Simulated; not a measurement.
Theory: DFT PBE, scalar-relativistic, plane waves, PAW. All cells share a 420 eV cutoff and Γ-centred k meshes spaced at most about 0.3 Å⁻¹ (about 0.25 or finer for metals, 2π included). No spin polarisation.

These are static total energies at zero pressure.

Compare these two cells of ScInSbP3, each relaxed at this level.

A.

```
Sc In Sb P
1.0
     5.61104    0.00000    0.00000
    -2.80552    4.85930    0.00000
     0.00000    0.00000    4.92193
Sc In Sb P
1 1 1 3
Direct
  0.66667 0.33333 0.00000
  0.33333 0.66667 0.00000
  0.00000 0.00000 0.00000
  0.92992 0.46496 0.50000
  0.53504 0.46496 0.50000
  0.53504 0.07008 0.50000
```

B.

```
Sc In Sb P
1.0
     5.00012    0.00000    0.00000
     0.00000    5.00012    0.00000
     0.00000    0.00000    5.76142
Sc In Sb P
1 1 1 3
Direct
  0.00000 0.00000 0.00000
  0.50000 0.50000 0.50000
  0.00000 0.00000 0.50000
  0.00000 0.50000 0.00000
  0.50000 0.00000 0.00000
  0.50000 0.50000 0.00000
```

Task: Which is lower in energy, and by how much?

Result: A is lower, by 189 meV/atom. A has space group P-6m2 (No. 187), 22.4 Å³/atom and no gap on its mesh; B has space group P4/mmm (No. 123), 24.0 Å³/atom and no gap. Counting P or Sb atoms around In and Sc (for each partner element, those within 1.25 times its shortest distance or 1.15 times the sum of covalent radii, where it is the nearest in units of that sum or under 1.3), A has Sc 9, In 9 and B has Sc 6, In 6. A holds P–P units of three or more atoms (shortest 2.22 Å); in B the shortest P–P distance is 2.50 Å, near bonding range too. The denser one is the lower, and pressure would at first widen the difference. Both come from invented guesses.

These runs have no spin–orbit coupling, which can matter for Sb. Cells relaxed within their symmetry can be saddle points.
